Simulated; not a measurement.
The guess for Ta2Al5 was made by a generator: random cell by space group and Wyckoff sites (Cmmm, No. 65). Lengths were set from tabulated atomic sizes, so they are only a guess.

```
CELL_PARAMETERS angstrom
3.23238 -4.10815 0.00000
3.23238 4.10815 0.00000
0.00000 0.00000 4.33605
ATOMIC_POSITIONS crystal
Ta 0.64864 0.35136 0.50000
Ta 0.35136 0.64864 0.50000
Al 0.26013 0.03766 0.00000
Al 0.73987 0.96234 0.00000
Al 0.96234 0.73987 0.00000
Al 0.03766 0.26013 0.00000
Al 0.50000 0.50000 0.00000
```

All numbers below come from DFT PBE, scalar-relativistic, plane waves, PAW. Cutoff 420 eV, Gaussian smearing, Γ-centred meshes. Cell and atoms relax first on a coarse mesh, the cell is then made exact in the group found at 0.06 to 0.08 Å, and last on a converged mesh; the steps can't lower the symmetry of their start. No spin polarisation.

A guess keeps its type if space group and coordination stay and the shape of the cell changes little (axis ratios within about 15 %, angles within 6°); the volume may change.

Question: Will the relaxed cell still be of the starting type?

Answer: It doesn't keep its type. The symmetry stays Cmmm (No. 65). The volume per atom grows by 5.4 %, from 16.5 to 17.3 Å³. The shortest distance goes from 1.83 Å (Al–Al) to 2.65 Å (Al–Al). Counting neighbours within 15 % of an atom's shortest distance, the start has Al 2/8, Ta 3 and the end Al 9/10, Ta 12. In detail, at the end Ta is surrounded by 10 Al at 2.81–2.89 Å, 2 Ta at 2.86 Å and 2 Ta at 3.71 Å; around Al on a site of symmetry m lie 5 Al at 2.65–2.86 Å, 4 Ta at 2.81–2.89 Å and 1 Al at 3.26 Å; around Al on a site of symmetry mmm lie 4 Al at 2.65 Å, 2 Al at 2.86 Å and 4 Ta at 2.87 Å.

```
Ta Al
1.0
     3.59432   -5.90140    0.00000
     3.59432    5.90140    0.00000
     0.00000    0.00000    2.86016
Ta Al
2 5
Cartesian
  3.5943 -2.4922 1.4301
  3.5943 2.4922 1.4301
  1.3365 -1.3868 0.0000
  5.8521 1.3868 0.0000
  5.8521 -1.3868 0.0000
  1.3365 1.3868 0.0000
  3.5943 0.0000 0.0000
```

The zero of energy is the elements' standard structures at the same level; no fitted shifts are applied.

Question: At what energy does it end?

Answer: −0.14 eV/atom.

The last run used a 6×6×10 mesh (in the run's order of axes) for its 7-atom cell and Gaussian smearing of 0.10 eV. These runs have no spin–orbit coupling, which can matter for Ta. A later test with randomly moved atoms led to a structure 33 meV/atom lower, so this end is a saddle point or a shallow minimum. Another cell of the same search, in C2/m, lies 80 meV/atom lower, so this cell isn't the stable form at this level.

In counts of neighbours, a slash parts the counts of unlike sites.

Timing: 3 of the runs behind this (PBE cell relaxation; inputs of 7 atoms) took 39 s to 2.4 min of wall time each, on one thread of Intel Xeon Platinum 8259CL (Skylake/Cascade Lake). Launch command: `dft run input.yaml --threads 1 --pin off --max-ram 2560MiB --backend cpu --events-out ev --progress --plain --runs-dir out`. The hosts were shared, so the times are rough. The program was a development build.
